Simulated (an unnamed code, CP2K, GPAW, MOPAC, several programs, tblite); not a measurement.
## What each method gives for BaO (NiAs type)

BaO in the NiAs structure, relaxed with r2SCAN in the unnamed code, was computed with several methods. It is hexagonal, P6_3/mmc (No. 194); a = 3.811 Å, c = 6.727 Å in the conventional setting, 21.15 Å³ an atom. Around Ba lie 6 O at 2.77 Å; around O lie 6 Ba at 2.77 Å. No spin polarisation and no zero-point or thermal motion; the cell was built from a prototype and may be hypothetical.

```
Ba O
1.0
     3.81109    0.00000    0.00000
    -1.90554    3.30050    0.00000
     0.00000    0.00000    6.72726
Ba O
2 2
Direct
  0.00000 0.00000 0.00000
  0.00000 0.00000 0.50000
  0.33333 0.66667 0.25000
  0.66667 0.33333 0.75000
```

Gaps and times are for a single point on this cell; volume and bulk modulus come from each method's own relaxation or energy curve at fixed shape, which is too stiff where a cell has free coordinates or axes. Times are rough, from shared hosts (Arm Neoverse V1), and each method has its own mesh and cell size. A dagger marks a closed or tiny gap in a crystal that DFT finds insulating: a failure of the method or a wrong SCF state. A double dagger marks a value from a curve with shape and coordinates held. PM6 (MOPAC): levels, charges or heat of formation failed a check of plausibility, so no values are given. PM6 (MOPAC), PM7 (MOPAC), GFN2-xTB (tblite) treat a cluster of cells at its zone centre, which samples few k points: where these miss a band edge, the gap comes out too large for that reason alone. Gaps from k meshes are read at a limited set of points (mesh, symmetry points, PBE's band edges), so each method's own least gap may be somewhat smaller. xTB and the PM methods were fitted mostly to molecules, and can miss a solid's gap by electronvolts. Minimal bases can be far off for gaps. GLLB-SC's gap includes the derivative discontinuity. d marks a direct gap, i an indirect one (no mark: not told apart), a dash a value that wasn't computed or didn't pass its checks.

| method | kind | gap (eV) | own volume (Å³/atom) | bulk modulus (GPa) | atoms computed | processor time |
| --- | --- | --- | --- | --- | --- | --- |
| light PBE (260 eV and a coarse mesh) | light plane-wave | 2.39 i | – | – | 4 | 1.4 s |
| PBE | semilocal | 2.32 i | 21.52 | 66‡ | 4 | 7.6 s |
| GFN2-xTB (tblite) | tight binding | 0.00† | – | – | 72 | – |
| PBE/SZV (CP2K) | small basis | overlap 0.21† | – | – | 4 | – |
| PM7 (MOPAC) | semi-empirical | 2.33 | – | – | 72 | – |
| r2SCAN | semilocal | 2.73 i | 21.15 | 74‡ | 4 | 20 s |
| PBE/DZVP (CP2K) | small basis | 2.10 i | 22.39‡ | 67‡ | 4 | – |
| GLLB-SC (GPAW) | model potential | 5.12 | – | – | 4 | – |
| PM6 (MOPAC) | semi-empirical | – | – | – | 72 | – |

Against r2SCAN (2.73 eV) and with closed or daggered gaps left aside, the nearest gap at the points sampled is that of light PBE (260 eV and a coarse mesh) (-0.34 eV) and the farthest that of GLLB-SC (GPAW) (+2.39 eV). r2SCAN is only a yardstick of convenience: semilocal gaps usually lie below measured ones, which GLLB-SC and hybrids aim to mend.

Volumes against r2SCAN's: PBE +1.7 %.

Runs without a result: GFN1-xTB (tblite) (single point), PBE/single zeta (GPAW) (single point, out of time).

Spin-orbit coupling is left out.
